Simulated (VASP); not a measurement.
**From an unnamed-code input to VASP: Li₂S (antifluorite)**

Unnamed-code input

```yaml
crystal:
  lattice:
    - [0.0, 2.8452942295, 2.8452942295]
    - [2.8452942295, 0.0, 2.8452942295]
    - [2.8452942295, 2.8452942295, 0.0]
  atoms:
    - { symbol: S, position: [0.0, 0.0, 0.0] }
    - { symbol: Li, position: [0.25, 0.25, 0.25] }
    - { symbol: Li, position: [0.75, 0.75, 0.75] }
kpoints:
  mp_grid: { grid: [8, 8, 8] }
  band_path:
    path:
      - [0.0, 0.0, 0.0]
      - [0.5, 0.0, 0.5]
      - [0.5, 0.25, 0.75]
      - [0.375, 0.375, 0.75]
      - [0.5, 0.5, 0.5]
      - [0.625, 0.25, 0.625]
    npoints: 1
hamiltonian:
  xc: r2scan
scf:
  occupations: { method: fixed }
  n_extra_bands: 4
output:
  forces: true
  stress: true
  eigenvalues: true
```

Question: Write VASP inputs for this cell and level of theory.

Answer: 

INCAR

```
SIGMA = 0.01
LELF = .TRUE.
METAGGA = R2SCAN
EDIFF = 1E-7
ISMEAR = 0
LREAL = .FALSE.
ENCUT = 520
LASPH = .TRUE.
NBANDS = 13
LCHARG = .TRUE.
ALGO = Normal
NELM = 120
IBRION = -1
NSW = 0
LWAVE = .FALSE.
ISIF = 2
PREC = Accurate
```

KPOINTS

```
KPOINTS created by Atomic Simulation Environment
0
Gamma
8 8 8
0 0 0
```

KPOINTS_OPT

```
special points
6
Reciprocal
0.0000000000 0.0000000000 0.0000000000 1
0.5000000000 0.0000000000 0.5000000000 1
0.5000000000 0.2500000000 0.7500000000 1
0.3750000000 0.3750000000 0.7500000000 1
0.5000000000 0.5000000000 0.5000000000 1
0.6250000000 0.2500000000 0.6250000000 1
```

POSCAR

```
S  Li
 1.0000000000000000
    -0.0000000000000000    2.8452942294682249    2.8452942294682249
     2.8452942294682249    0.0000000000000000    2.8452942294682249
     2.8452942294682249    2.8452942294682249   -0.0000000000000000
 S   Li
   1   2
Cartesian
 -0.0000000000000000  0.0000000000000000  0.0000000000000000
  1.4226471147341122  1.4226471147341122  1.4226471147341122
  4.2679413442023364  4.2679413442023364  4.2679413442023364
```

VASP ran with the recommended PBE PAW datasets (12 valence electrons in the cell). Other inputs would serve too.

```json
{"": "gap between bands v and c", "unnamed code": "3.87 eV", "VASP": "3.86 eV"}
{"": "least direct gap", "unnamed code": "4.96 eV", "VASP": "5.05 eV"}
{"": "pressure", "unnamed code": "0.0 GPa", "VASP": "-0.1 GPa"}
```

Datasets and cutoffs are each program's own. VASP's cell holds 12 valence electrons and the unnamed code's 12. The unnamed code's stress includes a Pulay correction; VASP's doesn't.

Timing: the r2SCAN single point behind this (3 atoms in its input) took 88 s of wall time on one MPI rank of Intel Xeon Platinum 8488C. Command: `mpirun -np 1 vasp_std`. The host was shared with other jobs.
